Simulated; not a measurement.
Sn2S3 at a changed volume — electric field gradients

The cell is a COD entry, relaxed with PBE at fixed cell and then changed (volume scaled by 0.94, ions relaxed).

```
CELL_PARAMETERS angstrom
8.68305 0.00000 0.00000
0.00000 3.67051 0.00000
0.00000 0.00000 13.73380
ATOMIC_POSITIONS crystal
Sn 0.16883 0.25000 0.94539
Sn 0.83117 0.75000 0.05461
Sn 0.66883 0.25000 0.55461
Sn 0.33117 0.75000 0.44539
Sn 0.50205 0.75000 0.82763
Sn 0.49795 0.25000 0.17237
Sn 0.00205 0.75000 0.67237
Sn 0.99795 0.25000 0.32763
S 0.29276 0.25000 0.78091
S 0.70724 0.75000 0.21909
S 0.79276 0.25000 0.71909
S 0.20724 0.75000 0.28091
S 0.97875 0.75000 0.88978
S 0.02125 0.25000 0.11022
S 0.47875 0.75000 0.61022
S 0.52125 0.25000 0.38978
S 0.34671 0.75000 0.00731
S 0.65329 0.25000 0.99269
S 0.84671 0.75000 0.49269
S 0.15329 0.25000 0.50731
```

Sites (sets of like atoms) are named by element and the number of their first atom in this list.

Level of theory: DFT, PBE, plane waves and PAW, scalar-relativistic, 420 eV cutoff, Γ-centred 4×9×3 k-points, Fermi–Dirac smearing 0.02 eV.

V_zz is the principal component of the electric field gradient with the largest magnitude, η = (V_xx − V_yy)/V_zz and C_Q = eQV_zz/h. Directions are in the Cartesian axes of the cell vectors above, for the atom listed; none is given where the gradient is under 0.02 or η is above 0.95.

Problem. What field gradients does the calculation give at each kind of site?

Solution. 

```tsv
site	first atom	first shell	V_zz (10²¹ V/m²)	η	direction of V_zz (x, y, z)
Sn1	1	6 S at 2.50–2.60 Å	1.47	0.89	0.87 0.00 0.49
Sn5	5	8 S at 2.66–3.46 Å; also 4 Sn at 3.67–3.79 Å	-11.19	0.75	1.00 0.00 0.05
S9	9	3 Sn at 2.50–2.66 Å	4.92	0.36	0.75 0.00 -0.66
S13	13	4 Sn at 2.58–2.99 Å	-2.82	0.17	0.61 0.00 0.79
S17	17	5 Sn at 2.54–3.20 Å	-5.91	0.71	-0.47 0.00 0.88
```

Without spin–orbit coupling (the program notes it for Sn) the gradients can shift by some per cent, and by up to a factor of two, as the program warns. With a gap of 0.3 eV on this mesh, the gradients can still move by some per cent as the k-mesh gets denser. At this changed cell the PBE pressure is 5 GPa.

The relaxation (7 steps) took 2.7 min of wall time (11 min of CPU time) and 2.1 GiB at its peak, on 4 threads of Arm Neoverse V1 (aarch64; 8 cores open to the job, memory cap 8.0 GiB, no GPU), a shared host with a load of 0.7 a core.
